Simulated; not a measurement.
What DFT gives for CrAuS2

```xyz
4
Lattice="1.7062 2.9553 -0.0022 -1.7060 2.9551 -0.0021 -1.7062 0.9799 7.0088" Properties=species:S:1:pos:R:3 pbc="T T T"
Au    0.1079    3.9334    3.4872
Cr   -1.7749    3.1444    6.9692
S     0.0100    3.9414    5.5721
S    -0.0957    3.9433    1.2835
```

Level: r2SCAN, with U_eff = 4.92 eV on Cr d (all-electron-ortho-atomic projectors), spin-orbit coupling; 500 eV; 6×6×3 (shifted by 0, 0, 0.5 steps) mesh; fermi-dirac occupations (width 0.0102 eV); the program, fixed geometry.

Magnetic state (reached from a saved solution, and it need not be the lowest): Cr2 along (-0.70, 0.52, 0.49).

Question: What does the stress say?

Answer: The pressure is 16.2 GPa (compression positive), so with the atoms held at these fractions the cell would first expand; the forces are large, so a full relaxation may end otherwise. The principal stresses 8.3, 12.0, 28.4 GPa differ, so its shape would change too.

Question: Give the Bader charges.

Answer: Bader charges in e: Cr +1.42, Au +0.18, S -0.83 to -0.77. In the mean Cr gives up most and S takes most.

Question: Where is the largest force?

Answer: The largest is on S3: 3.97 eV/Å, components (-0.62, 1.08, 3.77). It makes 163° with the line to a nearest neighbour, Au1 at 2.09 Å, pointing away from it.

Question: Is there a gap?

Answer: It is a metal, with about 0.19 states/eV a cell as the mean within 0.25 eV of the Fermi level, mostly S p (38 %) and Cr d (37 %).

Question: How large are the moments?

Answer: Cr2 3.29 μB of spin moment in Bader basins; net size 3.00 μB a cell.

Origin: a strained cell with displaced atoms, so it need not be a known compound. Caveats: another magnetic order, which this cell may not hold, can open a gap; the k mesh is coarse if the cell is a metal; atoms or cell far from equilibrium.

Run time: the run behind this (4 atoms in its input) needed 1.9 min of wall time on 2 threads (processor not recorded). The program was a development build.
